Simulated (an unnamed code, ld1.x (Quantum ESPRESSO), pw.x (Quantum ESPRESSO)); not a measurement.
**What a changed setting does to a pw.x run (bcc Mg)**

Potential: norm-conserving Troullier–Martins (Kleinman–Bylander form), ld1.x (Quantum ESPRESSO) 7.5, PBE; core [Ne], reference 3s1.5 3p0.5; waves: 3s (bound): rc 2.65 bohr; 3p (bound): rc 3.20 bohr; 3d channel at 0.3 Ry: rc 3.05 bohr; local part: all-electron potential smoothed inside 3.54 bohr (lloc = -1); core correction: a·sin(br)/r model core inside 1.65 bohr.

The reference run (k-mesh 13³, cutoffs 50/200 Ry, Fermi–Dirac 0.01 Ry, mixing_beta 0.4, conv_thr 1e-9, no spin) gives 0.00 GPa at 22.870 Å³/atom, where all-electron LAPW gives 0.19 GPa. This run, with its own iteration cap, changes k-mesh points per axis to 1, a wrong or extreme entry chosen on purpose.

```
&control
  calculation='scf', prefix='x', pseudo_dir='./', outdir='./tmp', tstress=.true., disk_io='none'
/
&system
  ibrav=0, nat=1, ntyp=1, ecutwfc=50, ecutrho=200, nbnd=8,
  occupations='smearing', smearing='fd', degauss=0.01
/
&electrons
  conv_thr=1e-09, mixing_beta=0.4, electron_maxstep=70
/
ATOMIC_SPECIES
Mg 1.0 Mg.UPF
CELL_PARAMETERS angstrom
  -1.78814222 1.78814222 1.78814222
  1.78814222 -1.78814222 1.78814222
  1.78814222 1.78814222 -1.78814222
ATOMIC_POSITIONS crystal
Mg 0.0000 0.0000 0.0000
K_POINTS automatic
1 1 1 0 0 0
```

```bash
pw.x < Mg.scf.in > Mg.scf.out
```

Task: How does the run end?

Result: It converges in 7 iterations; the free energy moves by -8.41 eV/atom and the pressure by -36.56 GPa. The result is not a property of the crystal.

```
Message from routine setup:
     using ibrav=0 with symmetry is DISCOURAGED, use correct ibrav instead
     lattice parameter (alat)  =       5.8528  a.u.
     unit-cell volume          =     154.3344 (a.u.)^3
     number of electrons       =         2.00
     number of Kohn-Sham states=            8
     kinetic-energy cutoff     =      50.0000  Ry
     charge density cutoff     =     200.0000  Ry
     scf convergence threshold =      1.0E-09
     Exchange-correlation= PBE
     number of k points=     1  Fermi-Dirac smearing, width (Ry)=  0.0100
     iteration #  1     ecut=    50.00 Ry     beta= 0.40
     total energy              =      -3.03415450 Ry
     estimated scf accuracy    <       0.00241783 Ry
     iteration #  2     ecut=    50.00 Ry     beta= 0.40
     total energy              =      -3.03386271 Ry
     estimated scf accuracy    <       0.00083411 Ry
     iteration #  3     ecut=    50.00 Ry     beta= 0.40
     total energy              =      -3.03387425 Ry
     estimated scf accuracy    <       0.00000002 Ry
     iteration #  4     ecut=    50.00 Ry     beta= 0.40
     total energy              =      -3.03387444 Ry
     estimated scf accuracy    <          8.7E-09 Ry
     iteration #  5     ecut=    50.00 Ry     beta= 0.40
     total energy              =      -3.03387443 Ry
     estimated scf accuracy    <          5.3E-09 Ry
     iteration #  6     ecut=    50.00 Ry     beta= 0.40
     total energy              =      -3.03387444 Ry
     estimated scf accuracy    <          1.5E-09 Ry
     iteration #  7     ecut=    50.00 Ry     beta= 0.40
     the Fermi energy is     7.7054 ev
!    total energy              =      -3.03387444 Ry
     estimated scf accuracy    <          4.2E-10 Ry
     smearing contrib. (-TS)   =       0.00000000 Ry
     The total energy is F=E-TS. E is the sum of the following terms:
     one-electron contribution =       0.67570483 Ry
     hartree contribution      =       0.00305064 Ry
     xc contribution           =      -1.55866318 Ry
     ewald contribution        =      -2.15396673 Ry
     convergence has been achieved in   7 iterations
          total   stress  (Ry/bohr**3)                   (kbar)     P=     -365.55
     Message from routine punch:
     Nothing written, as per user request (disk_io='none')
```

The run took about 0.3 s on one core of a shared host (Neoverse-V1, 32 threads, 247 GiB, load 17).
